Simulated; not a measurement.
**What DFT gives for CdAg**

```yaml
crystal:
  lattice:
    - [3.21257, 0.05961, -3.36258]
    - [0.07721, 6.72447, -0.04201]
    - [3.40732, 0.01760, 3.55733]
  atoms:
    - { symbol: Ag, position: [0.00081, 0.00735, 0.00244] }
    - { symbol: Ag, position: [0.99382, 0.49696, 0.01729] }
    - { symbol: Ag, position: [0.49019, 0.00389, 0.50711] }
    - { symbol: Ag, position: [0.49638, 0.48216, 0.51002] }
    - { symbol: Cd, position: [0.00047, 0.25873, 0.50101] }
    - { symbol: Cd, position: [0.99646, 0.75052, 0.51772] }
    - { symbol: Cd, position: [0.48581, 0.24799, 0.99305] }
    - { symbol: Cd, position: [0.48607, 0.76399, 0.98831] }
```

Single point with PBE, no spin polarisation. Cutoff 420 eV, PAW datasets, 4×3×4 (shifted by 0.5, 0.5, 0 steps) k mesh, fermi-dirac filling (width 0.1 eV).

Task: Where is the largest force?

Result: The largest is on Cd8: 0.62 eV/Å, components (0.44, -0.44, -0.01). It makes 143° with the line to a nearest neighbour, Ag1 at 2.76 Å, pointing away from it.

Task: What does the stress say?

Result: The pressure is 1.6 GPa (compression positive), so with the atoms held at these fractions the cell would first expand. The principal stresses -1.8, 1.7, 4.9 GPa differ, so its shape would change too.

Task: What is the formation energy?

Result: -0.04 eV an atom against the elements' usual phases (free molecules for gases, crystals otherwise, with no correction for O₂ or N₂), too near zero to call. Relaxing would lower it.

Task: What do density and ELF say about some of the short contacts?

Result: Ag–Cd at 2.75 Å: least valence density 0.27 e/Å³ and ELF 0.19 there. Cd–Cd at 3.18 Å: least valence density 0.15 e/Å³ and ELF 0.20 there. Ag–Ag at 3.22 Å: least valence density 0.15 e/Å³ and ELF 0.18 there. Both are smooth PAW fields, read partly inside the augmentation spheres.

Task: Metal or insulator?

Result: It is a metal, with about 2.4 states/eV a cell as the mean within 0.25 eV of the Fermi level.

Origin: a known structure type with other elements, at an estimated volume, so it need not be a known compound. Caveats: the k mesh is coarse if the cell is a metal.

Run time: the run behind this (8 atoms in its input) needed 15 s of wall time on one thread (processor not recorded). The program was a development build.
